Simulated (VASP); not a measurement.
Here is a VASP 6.6.1 calculation.

Contents of INCAR:

```
SYSTEM = AlN
  PREC = Accurate
  ENCUT = 520
  EDIFF = 1E-7
  ISMEAR = 0
  SIGMA = 0.02
  LREAL = .False.
  LASPH = .True.
  NELM = 100
  ALGO = Fast
  ISIF = 2
  LWAVE = .False.
  LCHARG = .False.
  LDIPOL = .True.
  IDIPOL = 3
  DIPOL = 0.5 0.5 0.500
  GGA = PE
  IVDW = 12
  IBRION = 2
  NSW = 60
  EDIFFG = -0.01
```

KPOINTS

```
Automatic mesh
0
Gamma
  9 9 1
  0 0 0
```

The input POSCAR:

```
AlN
1.0
    2.9965769208      0.0000000000      0.0000000000
   -1.4982884604      2.5951117378      0.0000000000
    0.0000000000      0.0000000000     28.0000000000
Al N
1 1
Direct
    0.3333333333      0.6666666667      0.5000000000
    0.6666666667      0.3333333333      0.5000000000
```

Potentials or basis: VASP PAW PBE potentials, release 64 (Al, N).

Command:

```sh
$ cat potpaw_PBE.64/Al/POTCAR potpaw_PBE.64/N/POTCAR > POTCAR
$ mpirun -np 1 vasp_std > vasp.out
```

Predict the band gap on the k mesh.

3.22 eV, indirect (least direct gap 3.77 eV).

What does it give for the dispersion energy per atom?

-0.101 eV.

Final structure:
```
CELL_PARAMETERS angstrom
2.99658 0.00000 0.00000
-1.49829 2.59511 0.00000
0.00000 0.00000 28.00000
ATOMIC_POSITIONS crystal
Al 0.33333 0.66667 0.50000
N 0.66667 0.33333 0.50000
```

Caveat: the relaxation stopped at its first step, so nothing moved.

The PBE+D3(BJ) relaxation behind this (2 atoms in its input) took 46 s (wall time) on one MPI rank of Intel Xeon Platinum 8488C (Sapphire Rapids). The host was shared, so the time is rough.
